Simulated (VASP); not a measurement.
**NbTe in VASP: convergence with PREC**

Crystal: NbTe.

```xyz
2
Lattice="3.4257 0.0000 0.0000 0.0000 3.4257 0.0000 0.0000 0.0000 3.4257" Properties=species:S:1:pos:R:3 pbc="T T T"
Nb    1.7129    1.7205    1.7210
Te   -0.0116   -0.0128   -0.0133
```

The cell was built by a generator and needn't be a form met in nature.

The cell isn't the ideal one: atoms moved at random, drawn with an rms of 0.02 Å.

| Item | Value |
| --- | --- |
| Program | VASP 6.6.1 |
| Task | single point |
| Functional | PBE |
| Potentials or basis | VASP PAW PBE potentials, release 64 (Nb_pv, Te) |
| Cutoff | 500 eV |
| k mesh | 6 × 6 × 6 |
| Occupations | gaussian, width 0.02 eV |
| Spin | no spin polarisation |

These are the settings of the first run; the series varies PREC, with any setting tied to it.

Hardware: 1 thread of Intel(R) Xeon(R) Platinum 8259CL CPU @ 2.50GHz (Skylake/Cascade Lake), with other jobs on the host.

| PREC | energy less the tightest run, at zero smearing (meV/atom) | SCF cycles | CPU time (s) | peak memory (GiB) |
| --- | --- | --- | --- | --- |
| Low | -0.17 | 18 | 40 | 0.16 |
| Medium | -0.06 | 18 | 40 | 0.16 |
| Single | 0.01 | 18 | 89 | 0.17 |
| Normal | 0.00 | 18 | 37 | 0.18 |
| High | 0.01 | 18 | 91 | 0.17 |
| Accurate | 0.00 | 18 | 91 | 0.21 |

Against the tightest run, the energy stays within 1 meV/atom from Low on. The tightest run that finished is the yardstick and may itself not be fully converged.

The run has no spin-orbit coupling, so splittings on Te are missing.
